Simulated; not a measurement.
All numbers below come from DFT PBE, scalar-relativistic, plane waves, PAW. Settings: cutoff 420 eV, Γ-centred meshes spaced at most about 0.3 Å⁻¹, and about 0.25 Å⁻¹ or finer for metals (2π included), Gaussian smearing. Spin is collinear in cells that carry moments; the others ran without spin or lost their moments.

Each guess is relaxed in cell and atoms at zero pressure, on a coarse mesh first where it starts far from rest and then on a converged one. The steps can't lower the symmetry of the start, but it can rise. Energies are static (0 K, no zero-point motion).

Two unrelaxed guesses for Sc2TaF3:

Guess 1.

```cif
data_structure
_symmetry_space_group_name_H-M 'Cmmm'
_symmetry_Int_Tables_number 65
_cell_length_a 4.5221
_cell_length_b 10.0395
_cell_length_c 3.5341
_cell_angle_alpha 90.000
_cell_angle_beta 90.000
_cell_angle_gamma 90.000
_cell_volume 160.45
loop_
_atom_site_label
_atom_site_type_symbol
_atom_site_symmetry_multiplicity
_atom_site_Wyckoff_symbol
_atom_site_fract_x
_atom_site_fract_y
_atom_site_fract_z
_atom_site_occupancy
Sc1 Sc 4 j 0.00000 0.34374 0.50000 1
Ta1 Ta 2 a 0.00000 0.00000 0.00000 1
F1 F 4 j 0.50000 0.35217 0.50000 1
F2 F 2 b 0.50000 0.00000 0.00000 1
```

Guess 2.

```cif
data_structure
_symmetry_space_group_name_H-M 'P-6m2'
_symmetry_Int_Tables_number 187
_cell_length_a 4.1254
_cell_length_b 4.1254
_cell_length_c 6.6806
_cell_angle_alpha 90.000
_cell_angle_beta 90.000
_cell_angle_gamma 120.000
_cell_volume 98.46
loop_
_atom_site_label
_atom_site_type_symbol
_atom_site_symmetry_multiplicity
_atom_site_Wyckoff_symbol
_atom_site_fract_x
_atom_site_fract_y
_atom_site_fract_z
_atom_site_occupancy
Sc1 Sc 1 d 0.33333 0.66667 0.50000 1
Sc2 Sc 1 b 0.00000 0.00000 0.50000 1
Ta1 Ta 1 a 0.00000 0.00000 0.00000 1
F1 F 3 k 0.78099 0.21901 0.50000 1
```

Task: Do they relax into the same structure? If not, which is lower?

Result: No. Guess 1 ends lower, by 1.03 eV/atom. Guess 1: Cmmm at 13.4 Å³/atom → Cmmm at 15.5 Å³/atom; Guess 2: P-6m2 at 16.4 Å³/atom → P-6m2 at 27.4 Å³/atom. Counting F atoms around Sc and Ta (those within 1.25 times the shortest such distance or 1.15 times the sum of covalent radii; the shortest distance is added where it is long for a bond; a slash parts the counts of unlike sites), the end of guess 1 has Sc 3, Ta 2 and the end of guess 2 has Sc 3/6 from 2.9 Å, Ta 6 from 3.4 Å. End of guess 1. Conventional cell: a = 4.092 Å, b = 15.243 Å, c = 2.983 Å. Sc has 3 F at 2.12–2.24 Å, 2 F at 2.74 Å, 2 Sc at 2.98 Å and 4 Ta at 3.42 Å; Ta is surrounded by 2 F at 2.05 Å, 2 Ta at 2.98 Å and 8 Sc at 3.42 Å; F on a site of symmetry m2m is surrounded by 3 Sc at 2.12–2.24 Å and 2 F at 2.38 Å; 1 more site not described. End of guess 2. Conventional cell: a = 5.758 Å, c = 5.726 Å. Around Sc on its first site lie 3 F at 1.89 Å, 2 Ta at 2.86 Å and 3 Sc at 3.32 Å; Ta is surrounded by 2 Sc at 2.86 Å and 6 F at 3.43 Å; F is surrounded by 1 Sc at 1.89 Å, 2 F at 2.48 Å, 2 Sc at 2.89 Å, 2 F at 3.28 Å and 2 Ta at 3.43 Å; 1 more site not described.

Ends held by symmetry can be saddle points. Spin–orbit coupling, which can matter for Ta, is left out. The magnetic state reached may not be the lowest. Some types were kept out of the candidates beforehand, so the set may lack a known form.
